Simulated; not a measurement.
A crystal relaxed with r2SCAN in a PAW code has space group I-42d (No. 122) and a = 5.829 Å, c = 11.568 Å.

```tsv
atom	site	x	y	z
Xx	4a	0.0000	0.5000	0.2500
Al	8d	0.2878	0.7500	0.6250
Sb	4b	0.5000	0.0000	0.2500
```

The r2SCAN gap is direct at Γ: 1.51 eV. The lowest empty level at M lies only 30 meV higher, so the place of the conduction bottom isn't settled. With HSE06 the gap is 1.81 eV and direct, at Γ. The lowest empty level at M lies only 33 meV higher, so the place of the conduction bottom isn't settled. Meshes: r2SCAN 6×6×6, HSE06 4×4×4. r2SCAN's ε∞ is 9.1 along all three axes, to this precision.

Q: Which element is Xx?
A. As
B. N
C. P
D. Bi

A: C. Xx is P: Al2SbP as one 8-atom ordering (I-42d) on the zincblende lattice. Around P lie 4 Al at 2.40 Å; around Al lie 2 P at 2.40 Å and 2 Sb at 2.65 Å; around Sb lie 4 Al at 2.65 Å.

Simulation only: spin-unpolarised, and no claim that this is the phase found in nature.

No spin-orbit coupling is included; it can move band edges with weight on the heavy atoms by tenths of an eV.

Time and hardware: 7 timed runs behind this (inputs of 8 atoms) needed 4 s to 2.7 min of wall time each (median 17 s), on 4 threads of AMD EPYC 9R45 (Zen 5). Of these: r2SCAN single point, 5.2 s; r2SCAN relaxation, 17 s; HSE06 single point, 88 s. Each time covers all that its run computed. The hosts were shared, and the program was a development build.
